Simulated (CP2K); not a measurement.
Runs of CP2K 2026.2 on TePd. The structure is cubic, space group F-43m (No. 216). Conventional cell: a = 6.621 Å, b = 6.621 Å, c = 6.621 Å, α = 90.00°, β = 90.00°, γ = 90.00°. Pd (site symmetry -43m) is surrounded by 4 Te at 2.87 Å. Te (site symmetry -43m) has 4 Pd at 2.87 Å as nearest neighbours. Measurements of this composition are mostly on another form, of space group No. 194.

```tsv
level	cutoff of the non-local correlation (Ry)	D3 from the s-dftd3 library (D3_REFERENCE_CODE)	cutoff radius of the dispersion sum (A)	gap on the mesh (eV)	pressure (GPa)
r2SCAN+rVV10	300	-	-	none	-9.9
r2SCAN	-	-	-	none	-9.4
r2SCAN+D3(BJ)	-	yes	20	none	(a)
r2SCAN+D3(BJ)+ATM	-	yes	20	none	-10.0
r2SCAN+D4	-	-	20	none	-9.9
```

Alike in all rows: task single point; potentials or basis POTENTIAL_UZH Pd GTH-SCAN-q18, Te GTH-SCAN-q6; TZVP-MOLOPT-SCAN-GTH basis; no spin polarisation; cell as given; k mesh 7 × 7 × 7; smearing fermi-dirac 0.05 eV.

Task: Fill in the values left out.

Result: (a) -10.1.

Caveats: the basis of atomic orbitals isn't converged, which shifts pressures, moduli and gaps; pairwise dispersion overbinds metals, which lowers pressure and volume (some runs).

A k mesh can miss the band edges, and the runs leave out spin-orbit coupling on Pd, Te.

A gap of «none» marks a metal or a gap under the smearing width.

Cost: 5 timed runs behind this (inputs of 2 atoms) needed 68 to 80 s of wall time each (median 68 s), on one thread of Arm Neoverse V1. For example: r2SCAN single point, 68 s; r2SCAN+D3(BJ) single point, 68 s; r2SCAN+D4 single point, 68 s. Launch command: `OMP_NUM_THREADS=1 cp2k.psmp -i tepd_scf.inp -o tepd_scf.out`. This isn't a like-for-like benchmark. The hosts were shared with other jobs, which can slow a run.
